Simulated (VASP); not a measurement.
A run of VASP 6.6.1 is set up as follows.

Contents of INCAR:

```
SYSTEM = YH3O3
  ALGO = Fast
  EDIFF = 1E-8
  ENCUT = 520
  GGA = PE
  GGA_COMPAT = .FALSE.
  ISIF = 2
  ISMEAR = -1
  LASPH = .TRUE.
  LCHARG = .FALSE.
  LEFG = .TRUE.
  LMAXMIX = 4
  LNONCOLLINEAR = .TRUE.
  LORBIT = 11
  LORBMOM = .TRUE.
  LREAL = .FALSE.
  LSORBIT = .TRUE.
  LWAVE = .FALSE.
  MAGMOM = 0 0 0 0 0 0 0 0 0 0 0 0 0 0 0 0 0 0 0 0 0 0 0 0 0 0 0 0 0 0 0 0 0 0 0 0 0 0 0 0 0 0
  NBANDS = 88
  NELM = 150
  PREC = Accurate
  SIGMA = 0.02
```

File KPOINTS:

```
k-points
0
G
  5 5 7
  0 0 0
```

The input POSCAR:

```
YH3O3
1.0
    6.2610021421      0.0000000000      0.0000000000
   -3.1305010710      5.4221869082      0.0000000000
    0.0000000000      0.0000000000      3.5440000000
Y H O
2 6 6
Direct
    0.3333333333      0.6666666667      0.2500000000
    0.6666666667      0.3333333333      0.7500000000
    0.2753696155      0.1351330996      0.2500000000
    0.1402365159      0.2753696155      0.7500000000
    0.8648669004      0.1402365159      0.2500000000
    0.7246303845      0.8648669004      0.7500000000
    0.8597634841      0.7246303845      0.2500000000
    0.1351330996      0.8597634841      0.7500000000
    0.3947375594      0.3102946984      0.2500000000
    0.0844428610      0.3947375594      0.7500000000
    0.6897053016      0.0844428610      0.2500000000
    0.6052624406      0.6897053016      0.7500000000
    0.9155571390      0.6052624406      0.2500000000
    0.3102946984      0.9155571390      0.7500000000
```

Potentials or basis: VASP PAW PBE potentials, release 64 (Y_sv, H, O).

Launch:

```bash
$ cat potpaw_PBE.64/Y_sv/POTCAR potpaw_PBE.64/H/POTCAR potpaw_PBE.64/O/POTCAR > POTCAR
$ mpirun -np 1 vasp_ncl > vasp.out
```

Estimate the net moment.

0.00 μB per cell.

What does it give for the largest force?

0.124 eV/Å.

What does it give for the pressure?

2.4 GPa.

Stress tensor (GPa, compression positive):
```
2.79 0.00 0.00
0.00 2.79 0.00
0.00 0.00 1.67
```

Run time: the VASP run behind this (14 atoms in its input) took 16 min of wall time on one MPI rank of AMD EPYC 9R45 (Zen 5). The host was shared with other jobs.
